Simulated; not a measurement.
Theory: DFT PBE, scalar-relativistic, plane waves, PAW. Settings: cutoff 420 eV, Γ-centred meshes spaced at most about 0.3 Å⁻¹, and about 0.25 Å⁻¹ or finer for metals (2π included), Gaussian smearing. No spin polarisation.

All energies are static (0 K, no zero-point motion).

Two relaxed structures of AsSe3:

A.

```yaml
crystal:
  lattice:
    - [1.89685, 1.09515, 16.44559]
    - [-1.89685, 1.09515, 16.44559]
    - [0.00000, -2.19029, 16.44559]
  atoms:
    - { symbol: As, position: [0.36934, 0.36934, 0.36934] }
    - { symbol: As, position: [0.63066, 0.63066, 0.63066] }
    - { symbol: Se, position: [0.73241, 0.73241, 0.73241] }
    - { symbol: Se, position: [0.13525, 0.13525, 0.13525] }
    - { symbol: Se, position: [0.26759, 0.26759, 0.26759] }
    - { symbol: Se, position: [0.86475, 0.86475, 0.86475] }
    - { symbol: Se, position: [0.00000, 0.00000, 0.00000] }
    - { symbol: Se, position: [0.50000, 0.50000, 0.50000] }
```

B.

```yaml
crystal:
  lattice:
    - [7.25823, 0.00000, 0.00000]
    - [-3.62911, 6.28581, 0.00000]
    - [0.00000, 0.00000, 5.13426]
  atoms:
    - { symbol: As, position: [0.66667, 0.33333, 0.50000] }
    - { symbol: As, position: [0.33333, 0.66667, 0.50000] }
    - { symbol: Se, position: [0.60721, 0.60721, 0.17410] }
    - { symbol: Se, position: [0.00000, 0.60721, 0.82590] }
    - { symbol: Se, position: [0.60721, 0.00000, 0.82590] }
    - { symbol: Se, position: [0.39279, 0.39279, 0.82590] }
    - { symbol: Se, position: [0.00000, 0.39279, 0.17410] }
    - { symbol: Se, position: [0.39279, 0.00000, 0.17410] }
```

Problem. Which form is favoured at zero pressure, and by what margin per atom?

Solution. A is lower, by 121 meV/atom. A has space group R-3m (No. 166), 25.6 Å³/atom and a gap of 0.41 eV on its mesh; B has space group P-31m (No. 162), 29.3 Å³/atom and no gap. Counting Se atoms around As (those within 1.25 times the shortest such distance or 1.15 times the sum of covalent radii), A and B both have As 6. B holds Se–Se pairs (shortest 2.37 Å); in A the shortest Se–Se distance is 2.68 Å, near bonding range too. Both come from invented guesses.

Weakly bound directions are ill-defined at this level, which has no dispersion term (R-3m), and this can change margins and order among such cells. Kohn–Sham gaps at this level usually fall short of measured ones. Cells relaxed within their symmetry can be saddle points.

A is favoured by 121 meV/atom even though B has the more normal Se–Se bonds. The coordinates show A to be an intergrowth of Bi2Te3-type As2Se3 slabs and slabs of selenium alone, in which the 2.68 Å contacts are stretched, probably electron-rich multicentre bonds. B instead links its arsenic layers through Se2 dumbbells. Both can be counted as As(III), so formal valence alone doesn't explain the order. In A, arsenic sits off-centre, with three shorter and three longer bonds, whereas symmetry in B holds all six equal and long. A's advantage therefore probably comes from stronger As–Se bonding and better accommodation of the arsenic lone pair, in keeping with its gap. As A is also the denser form, moderate compression should at first increase its lead.

Arsenic in selenides normally forms three short bonds and selenium two, so both structures look like constrained, high-energy arrangements. The ordering doesn't establish AsSe3 as a compound, since separation into As2Se3 and elemental selenium remains untested.
